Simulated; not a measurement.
## Charge transition levels of a N vacancy in β-Si3N4 (first site at 0.333, 0.667, 0.417 in fractions of the cell)

Supercell of 41 atoms (a = 7.625 Å, b = 7.625 Å, c = 8.731 Å, α = 90.00°, β = 90.00°, γ = 120.00°), the single k point (¼, ¼, ¼) without its symmetry partners, the program with PAW and plane waves, without spin–orbit coupling. Each charge state was relaxed with PBEsol; other functionals are single points on PBEsol atoms unless said otherwise; where several starts ran, each row takes the lowest. The valence top and gap of the host come from its small cell on a dense mesh, with the band extrema sought between the mesh points, lined up by the mean potential. Energies hold the monopole and alignment terms (assumed dielectric constant 8) and put the Fermi level at the host's valence top.

PBEsol (host gap 4.19 eV):

| charge | energy less that of q = +3 (eV) | moment (μB) | nearest atoms to the placed atom or the middle of the vacant sites (Å) |
| --- | --- | --- | --- |
| +3 | 0.000 | 0 (no spin) | Si 2.30, Si 2.30, Si 2.32, N 2.78 |
| +2 | -0.709 | 1.0 | Si 1.94, Si 1.98, Si 1.99, N 2.75 |
| +1 | -1.737 | 0 (no spin) | Si 1.72, Si 1.73, Si 1.76, N 2.75 |
| 0 | 0.140 | 1.0 | Si 1.46, Si 1.71, Si 1.74, N 2.73 |
| −1 | 2.450 | 0 (no spin) | Si 1.22, Si 1.68, Si 1.73, N 2.73 |

**Question.** Where do the PBEsol transition levels lie? A level (q/q′) is [E(q′) − E(q)]/(q − q′).

**Answer.** Among the charges computed, from the valence top: (+3/+1) at -0.87 eV, below the gap; (+1/0) at 1.88 eV; (0/−1) at 2.31 eV. The state +2 is never the lowest among those computed.

HSE06 (host gap 5.76 eV):

```tsv
charge	energy less that of q = +3 (eV)	moment (μB)	nearest atoms to the placed atom or the middle of the vacant sites (Å)
+3	0.000	0 (no spin)	Si 2.30, Si 2.30, Si 2.32, N 2.78
+1	0.031	0 (no spin)	Si 1.71, Si 1.75, Si 1.75, N 2.74
0	2.787	1.0	Si 1.46, Si 1.71, Si 1.74, N 2.73
−1	6.058	0 (no spin)	Si 1.22, Si 1.68, Si 1.73, N 2.73
```

**Question.** Where do the HSE06 transition levels lie? A level (q/q′) is [E(q′) − E(q)]/(q − q′).

**Answer.** Among the charges computed, from the valence top: (+3/+1) at 0.02 eV, across charges that are missing here (it is a level only if those are never the lowest); (+1/0) at 2.76 eV; (0/−1) at 3.27 eV.

HSE06 (atoms relaxed with HSE06) (host gap 5.76 eV):

```csv
charge,energy less that of q = +3 (eV),moment (μB),nearest atoms to the placed atom or the middle of the vacant sites (Å)
+3,0.000,0 (no spin),"Si 2.31, Si 2.31, Si 2.32, N 2.80"
+1,0.040,0 (no spin),"Si 1.74, Si 1.76, Si 1.78, N 2.77"
0,2.817,1.0,"Si 1.47, Si 1.74, Si 1.76, N 2.75"
−1,6.170,0 (no spin),"Si 1.22, Si 1.69, Si 1.75, N 2.73"
```

**Question.** Where do the HSE06 (atoms relaxed with HSE06) transition levels lie? A level (q/q′) is [E(q′) − E(q)]/(q − q′).

**Answer.** Among the charges computed, from the valence top: (+3/+1) at 0.02 eV, across charges that are missing here (it is a level only if those are never the lowest); (+1/0) at 2.78 eV; (0/−1) at 3.35 eV.

A level within a few tenths of an eV of an edge may be shallow, or near the edge only because that functional's gap is too small. A cell of this size at one k point can't place a shallow carrier.

Each state relaxed from few starts and may have missed a lower structure; the structure can change with the charge, also beyond the atoms listed.

The alignment term reaches 0.55 eV here, and the levels are uncertain by a good part of that.

A level outside the gap means that one of its two charge states isn't stable for a Fermi level in the gap, in this cell.

The nitrogen vacancy is a deep, amphoteric trap: both (+1/0) and (0/−1) lie near the middle of the gap with either functional, so it can capture a hole or an electron but should not act as a shallow donor. Removing nitrogen leaves silicon dangling bonds that combine into a low-lying bonding orbital and higher, less bonding ones. In the +3 state these are empty, and the exposed silicon cations repel one another and relax outward. Filling the bonding combination on the way to +1 draws them back in. The next electrons must enter the higher combinations, and the response becomes lopsided: one silicon moves further towards the vacant site while the other two shift little, which suggests localisation through a Jahn–Teller-like distortion. This relaxation probably also keeps the two mid-gap levels close together, by offsetting much of the repulsion between the added electrons. Charges more negative than −1 were not computed, so further electron capture in the upper gap remains open.

Wall time of the runs, where recorded: PBEsol single point (4 runs, 2 to 42 atoms), 2.1 to 6.9 s each on 7 to 8 threads, plus one NVIDIA GB300 GPU for one of the runs; PBEsol relaxation (2 runs, 41 atoms), 8.5 to 35 s each on one NVIDIA H100 GPU, with 2 threads; HSE06 relaxation (6 runs, 41 to 42 atoms), 22 to 66 s each on 1 to 7 threads, plus one NVIDIA H100 GPU for 4 of the runs; HSE06 single point (3 runs, 2 to 42 atoms), 33 to 48 s each on 2 to 7 threads. They ran on 1 to 8 threads of AMD EPYC 7R13 or Arm Neoverse V2 (where recorded), plus one NVIDIA GB300 or H100 GPU for 7 of the runs. This isn't a like-for-like benchmark. Some machines were shared with other jobs. The program was a development build.
